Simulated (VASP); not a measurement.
**SnS₂ in VASP 6.6.1, single-point calculation**

INCAR

```
ISIF = 2
NBANDS = 20
EDIFF = 1E-7
IBRION = -1
LASPH = .TRUE.
PREC = Accurate
LCHARG = .FALSE.
NSW = 0
ISMEAR = -1
LREAL = .FALSE.
ENCUT = 520
GGA = PE
NELM = 3
SIGMA = 0.02
LWAVE = .FALSE.
```

KPOINTS

```
KPOINTS created by Atomic Simulation Environment
0
Gamma
8 8 8
0 0 0
```

POSCAR

```
Sn S
 1.0000000000000000
     1.8307252304451918    1.0569697046097715    6.0176040151792112
    -1.8307252304451918    1.0569697046097715    6.0176040151792112
     0.0000000000000000   -2.1139394092195429    6.0176040151792112
 Sn  S
   1   2
Cartesian
 -0.0000000000000000 -0.0000000000000000  0.0000000000000000
 -0.0000000000000000  0.0000000000000000  4.5554451568981520
  0.0000000000000001  0.0000000000000001 13.4973668886394815
```

The recommended PBE PAW datasets give the neutral cell 26 valence electrons.

Command

```
mpirun -np 1 vasp_std
```

**Question.** Predict the outcome of this run.

**Answer.** It didn't converge.

OSZICAR

```
N       E                     dE             d eps       ncg     rms          rms(c)
DAV:   1     0.212332601387E+03    0.21233E+03   -0.12289E+04  2676   0.154E+03
DAV:   2     0.117767898520E+02   -0.20056E+03   -0.19223E+03  2744   0.405E+02
DAV:   3    -0.127736223760E+02   -0.24550E+02   -0.23863E+02  3228   0.119E+02
   1 F= -.12773622E+02 E0= -.12773622E+02  d E =-.151606E-11
```

Standard output (part)

```
POSCAR found type information on POSCAR SnS
 POSCAR found :  2 types and       3 ions
 LDA part: xc-table for (Slater+PW92), standard interpolation
 POSCAR, INCAR and KPOINTS ok, starting setup
 WAVECAR not read
 entering main loop
|     The electronic self-consistency was not achieved in the given           |
|     number of steps (NELM). The forces and other quantities evaluated       |
|     might not be reliable so examine the results carefully. If you find     |
|     spurious results, we suggest increasing NELM, if you were close to      |
|     convergence or switching to a different ALGO or adjusting the           |
|     density mixing parameters otherwise.                                    |
```

The fault: too few electronic steps.

The VASP run behind this (3 atoms in its input) lasted 46 s of wall time on one MPI rank of Intel Xeon Platinum 8488C. The host was shared with other jobs.
